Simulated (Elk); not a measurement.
# Eigenvalues along a path: ZnAg (Pm-3m)

```
cell (Å)
  3.1130 0.0000 0.0000
  0.0000 3.1130 0.0000
  0.0000 0.0000 3.1130
atom  nuclear charge  fractional position
  1  47.00  0.0000 0.0000 0.0000
  2  30.00  0.5000 0.5000 0.5000
```

This is a prototype cell at a chosen volume, and whether it is the ground state is a separate question.

Computed with Elk 11.2.3 (with local patches); functional PBE, scalar-relativistic. Settings: a Γ-centred 11×11×11 k mesh, Fermi–Dirac smearing of 0.054 eV, R·Kmax = 7.5, lmax = 8, sphere radii Ag 2.40, Zn 2.40 bohr, no spin polarisation. Methods: all-electron APW+lo with Dirac cores.

Elk's basis wasn't converged run by run.

Path points, in fractions of the reciprocal vectors: Γ (0.000, 0.000, 0.000), X (0.000, 0.500, 0.000), M (0.500, 0.500, 0.000), R (0.500, 0.500, 0.500). The distance column jumps between branches of the path. Levels in eV from the Fermi level; bands 8 to 24, counted from the lowest band of the run. The gap is zero.

```
# k(1/Å) point b8 b9 b10 b11 b12 b13 b14 b15 b16 b17 b18 b19 b20 b21 b22 b23 b24
0.000 Γ -9.72 -7.98 -7.98 -7.31 -7.31 -7.31 -5.52 -5.52 -4.31 -4.31 -4.31 5.52 5.52 5.52 10.98 11.38 11.38
0.168 - -9.61 -7.96 -7.95 -7.31 -7.31 -7.30 -5.54 -5.49 -4.37 -4.37 -4.32 4.59 5.73 5.73 11.14 11.37 12.37
0.336 - -9.26 -7.89 -7.86 -7.31 -7.31 -7.27 -5.59 -5.41 -4.55 -4.55 -4.35 2.79 6.31 6.31 11.25 11.34 14.75
0.505 - -8.71 -7.79 -7.72 -7.32 -7.32 -7.23 -5.67 -5.30 -4.78 -4.78 -4.39 0.92 7.23 7.23 11.30 11.42 16.87
0.673 - -8.07 -7.68 -7.51 -7.32 -7.32 -7.19 -5.76 -5.21 -5.00 -5.00 -4.44 -0.76 8.39 8.39 11.26 11.70 14.95
0.841 - -7.70 -7.59 -7.32 -7.32 -7.16 -7.03 -5.84 -5.18 -5.15 -5.15 -4.47 -2.05 9.76 9.76 11.22 12.11 13.15
1.009 X -7.64 -7.55 -7.32 -7.32 -7.15 -6.67 -5.87 -5.22 -5.21 -5.21 -4.48 -2.58 10.93 10.93 11.21 11.82 11.82
1.177 - -7.64 -7.53 -7.43 -7.34 -7.19 -6.49 -5.80 -5.64 -5.15 -4.69 -4.47 -2.55 9.04 10.36 10.95 11.80 12.00
1.346 - -7.70 -7.61 -7.42 -7.40 -7.29 -6.07 -5.97 -5.62 -5.01 -4.48 -4.09 -2.47 6.99 8.22 11.01 12.08 12.51
1.514 - -7.82 -7.78 -7.48 -7.42 -7.26 -6.17 -5.63 -5.26 -4.83 -4.49 -3.43 -2.35 5.12 6.18 11.09 12.50 13.33
1.682 - -7.95 -7.91 -7.56 -7.54 -7.11 -6.26 -5.37 -4.67 -4.66 -4.50 -2.71 -2.15 3.50 4.38 11.18 13.02 14.17
1.850 - -8.04 -8.00 -7.62 -7.61 -7.01 -6.29 -5.22 -4.55 -4.51 -4.15 -2.03 -1.86 2.24 3.01 11.25 13.54 13.89
2.018 M -8.07 -8.03 -7.64 -7.64 -6.98 -6.30 -5.18 -4.51 -4.51 -3.95 -1.69 -1.69 1.70 2.45 11.28 13.79 13.79
2.186 - -8.04 -8.00 -7.63 -7.60 -7.01 -6.29 -5.22 -4.55 -4.51 -4.13 -2.43 -1.38 1.97 3.18 11.23 13.50 13.94
2.354 - -7.99 -7.89 -7.59 -7.51 -7.10 -6.32 -5.36 -4.66 -4.50 -4.49 -3.67 -0.66 2.14 5.08 10.88 12.93 14.41
2.522 - -7.96 -7.78 -7.54 -7.38 -7.25 -6.49 -5.52 -4.84 -4.78 -4.62 -4.46 0.28 2.34 7.38 10.00 12.40 15.16
2.690 - -8.05 -7.71 -7.48 -7.44 -7.27 -6.96 -5.55 -5.10 -5.00 -4.84 -4.43 1.33 2.67 8.85 9.83 12.08 16.17
2.858 - -8.45 -7.75 -7.63 -7.42 -7.26 -7.22 -5.53 -5.28 -4.95 -4.79 -4.39 2.47 3.17 7.71 11.32 13.02 15.93
3.026 - -9.02 -7.84 -7.79 -7.36 -7.31 -7.23 -5.54 -5.40 -4.70 -4.64 -4.35 3.62 3.87 6.71 11.33 14.03 14.50
3.194 - -9.46 -7.93 -7.92 -7.33 -7.31 -7.27 -5.53 -5.48 -4.46 -4.46 -4.33 4.69 4.71 5.97 11.28 12.48 12.57
3.362 - -9.69 -7.98 -7.98 -7.31 -7.31 -7.30 -5.52 -5.51 -4.32 -4.32 -4.31 5.41 5.42 5.57 11.10 11.44 11.52
3.446 Γ -9.72 -7.98 -7.98 -7.31 -7.31 -7.31 -5.52 -5.52 -4.31 -4.31 -4.31 5.52 5.52 5.52 10.98 11.38 11.38
3.529 - -9.69 -7.98 -7.98 -7.31 -7.31 -7.30 -5.52 -5.52 -4.33 -4.31 -4.31 5.46 5.47 5.47 11.12 11.47 11.47
3.695 - -9.47 -7.92 -7.92 -7.32 -7.32 -7.27 -5.50 -5.50 -4.49 -4.37 -4.37 5.07 5.09 5.09 12.13 12.13 12.16
3.862 - -9.03 -7.82 -7.82 -7.35 -7.35 -7.22 -5.47 -5.47 -4.72 -4.48 -4.48 4.52 4.52 4.58 13.27 13.27 13.85
4.028 - -8.44 -7.69 -7.69 -7.40 -7.40 -7.20 -5.39 -5.39 -4.84 -4.64 -4.64 3.94 3.94 4.15 14.36 14.36 14.85
4.195 - -7.83 -7.55 -7.55 -7.46 -7.46 -7.23 -5.29 -5.29 -4.80 -4.80 -4.65 3.45 3.45 3.81 12.64 12.87 12.87
4.361 - -7.60 -7.52 -7.52 -7.42 -7.42 -7.03 -5.30 -5.30 -4.82 -4.82 -4.00 3.11 3.11 3.53 10.54 11.12 11.12
4.528 - -7.68 -7.56 -7.56 -7.31 -7.31 -6.69 -5.52 -5.52 -4.61 -4.61 -2.89 2.96 2.96 3.26 8.79 9.50 9.50
4.694 - -7.72 -7.59 -7.59 -7.21 -7.21 -6.47 -5.79 -5.79 -4.35 -4.35 -1.42 2.96 3.01 3.01 7.47 8.03 8.03
4.861 - -7.70 -7.60 -7.60 -7.11 -7.11 -6.38 -6.06 -6.06 -4.12 -4.12 0.28 2.67 3.29 3.29 6.58 6.73 6.73
5.027 - -7.63 -7.60 -7.60 -7.01 -7.01 -6.36 -6.27 -6.27 -3.95 -3.95 1.74 2.87 3.77 3.77 5.62 5.62 5.96
5.194 R -7.59 -7.59 -7.59 -6.96 -6.96 -6.36 -6.36 -6.36 -3.89 -3.89 1.94 4.23 4.23 4.23 4.97 4.97 4.97
5.361 - -7.63 -7.61 -7.59 -7.03 -6.99 -6.36 -6.28 -6.27 -3.98 -3.93 1.80 2.83 3.30 4.42 5.03 5.72 6.33
5.529 - -7.69 -7.63 -7.59 -7.18 -7.07 -6.32 -6.07 -6.07 -4.22 -4.03 0.91 1.21 3.24 4.98 5.24 6.08 8.19
5.697 - -7.75 -7.64 -7.57 -7.31 -7.16 -6.26 -5.85 -5.81 -4.52 -4.18 -0.31 -0.16 3.91 5.61 5.84 6.45 10.21
5.865 - -7.76 -7.63 -7.55 -7.41 -7.26 -6.18 -5.64 -5.62 -4.86 -4.37 -1.50 -1.23 4.91 6.15 6.91 6.99 12.31
6.033 - -7.72 -7.60 -7.50 -7.48 -7.33 -6.08 -5.64 -5.47 -5.19 -4.49 -2.56 -1.94 6.13 6.87 7.77 8.15 14.28
6.201 - -7.63 -7.58 -7.52 -7.44 -7.32 -5.95 -5.94 -5.49 -5.34 -4.50 -3.51 -2.33 7.52 7.80 8.81 9.46 15.18
6.369 - -7.61 -7.54 -7.49 -7.37 -7.23 -6.32 -5.75 -5.72 -5.26 -4.49 -4.31 -2.51 8.94 9.03 10.11 10.73 13.71
6.537 - -7.63 -7.55 -7.35 -7.33 -7.16 -6.62 -5.85 -5.43 -5.22 -4.95 -4.48 -2.57 10.29 10.53 11.49 11.67 11.90
6.621 X -7.64 -7.55 -7.32 -7.32 -7.15 -6.67 -5.87 -5.22 -5.21 -5.21 -4.48 -2.58 10.93 10.93 11.21 11.82 11.82
8.048 R -7.59 -7.59 -7.59 -6.96 -6.96 -6.36 -6.36 -6.36 -3.89 -3.89 1.94 4.23 4.23 4.23 4.97 4.97 4.97
8.203 - -7.61 -7.60 -7.60 -7.06 -6.96 -6.34 -6.29 -6.29 -4.00 -3.90 1.90 3.19 3.19 3.89 5.24 6.09 6.09
8.358 - -7.67 -7.62 -7.62 -7.27 -6.96 -6.30 -6.08 -6.08 -4.24 -3.90 1.82 1.94 1.94 3.37 6.00 7.58 7.58
8.514 - -7.76 -7.63 -7.63 -7.53 -6.97 -6.28 -5.75 -5.75 -4.55 -3.91 0.79 0.79 1.76 2.95 7.13 9.16 9.16
8.669 - -7.87 -7.78 -7.64 -7.64 -6.97 -6.29 -5.33 -5.33 -4.85 -3.94 -0.24 -0.24 1.72 2.68 8.51 10.78 10.78
8.824 - -7.96 -7.96 -7.64 -7.64 -6.98 -6.29 -5.06 -4.89 -4.89 -3.95 -1.08 -1.08 1.70 2.53 9.96 12.35 12.35
8.979 - -8.06 -8.02 -7.64 -7.64 -6.98 -6.30 -5.17 -4.56 -4.56 -3.95 -1.61 -1.61 1.70 2.45 11.10 13.58 13.58
9.057 M -8.07 -8.03 -7.64 -7.64 -6.98 -6.30 -5.18 -4.51 -4.51 -3.95 -1.69 -1.69 1.70 2.45 11.28 13.79 13.79
```

The Elk run behind this (2 atoms in its input) took 24 s of wall time on one thread of Arm Neoverse V1. Command: `OMP_NUM_THREADS=1 elk`. The host was shared with other jobs.
